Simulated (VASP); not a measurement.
Write the native input for VASP 6.6.1 that does the following.

```yaml
Task: single point
Functional: PBE
Potentials_or_basis: VASP PAW PBE potentials, release 64 (Co, H)
Cutoff: 520 eV
k_mesh: 4 × 4 × 4
Occupations: gaussian, width 0.1 eV
Spin: collinear spin, typed start
Starting_moments: "[3.0, 0.0, 0.0, 0.0, 0.0, 0.0, 0.0] μB"
Dipole_correction: no
Further_INCAR_settings: ALGO = Normal; EDIFF = 1e-06; NBANDS = 20
```

The structure of CoH6 lies in POSCAR:

```
CoH6
1.0
   -2.6680123000      2.6680123000      2.6680123000
    2.6680123000     -2.6680123000      2.6680123000
    2.6680123000      2.6680123000     -2.6680123000
Co H
1 6
Direct
    0.0000000000      0.0000000000      0.0000000000
    0.0000000000      0.2913928600      0.2913928600
    0.0000000000      0.7086071400      0.7086071400
    0.2913928600      0.0000000000      0.2913928600
    0.7086071400      0.0000000000      0.7086071400
    0.2913928600      0.2913928600      0.0000000000
    0.7086071400      0.7086071400      0.0000000000
```

The cell was built by a generator and needn't be a form met in nature.

The cell isn't the ideal one: species swapped into the RhF6 type (Im-3m, No. 229).

The input as run:

INCAR

```
  ALGO = Normal
  EDIFF = 1E-6
  ENCUT = 520
  GGA = PE
  ISIF = 2
  ISMEAR = 0
  ISPIN = 2
  LASPH = T
  LCHARG = F
  LMAXMIX = 4
  LORBIT = 11
  LREAL = F
  LWAVE = F
  MAGMOM = 3 0 0 0 0 0 0
  NBANDS = 20
  NELM = 150
  PREC = Accurate
  SIGMA = 0.1
```

KPOINTS

```
k-points
0
Gamma
  4 4 4
```

Potentials or basis: VASP PAW PBE potentials, release 64 (Co, H).

Launch:

```bash
$ cat potpaw_PBE.64/Co/POTCAR potpaw_PBE.64/H/POTCAR > POTCAR
$ mpirun -np 1 vasp_std > vasp.out
```

It gave:

- Pressure: -2.1 GPa
- Largest force: 0.217 eV/Å
- Band gap on the k mesh: none (metal or under the smearing width)
- Net moment: 2.99 μB per cell
- Site moments: Co +1.56; H +0.12 μB
- Valence electrons inside the program's atomic spheres: Co 8.46; H 0.48

Caveat: the k mesh is coarse (spacing up to 0.42 Å⁻¹), so the values aren't converged.

Wall time 45 s on 1 thread of AMD EPYC 9R14 (Zen 4) (shared host), peak memory 0.2 GiB.
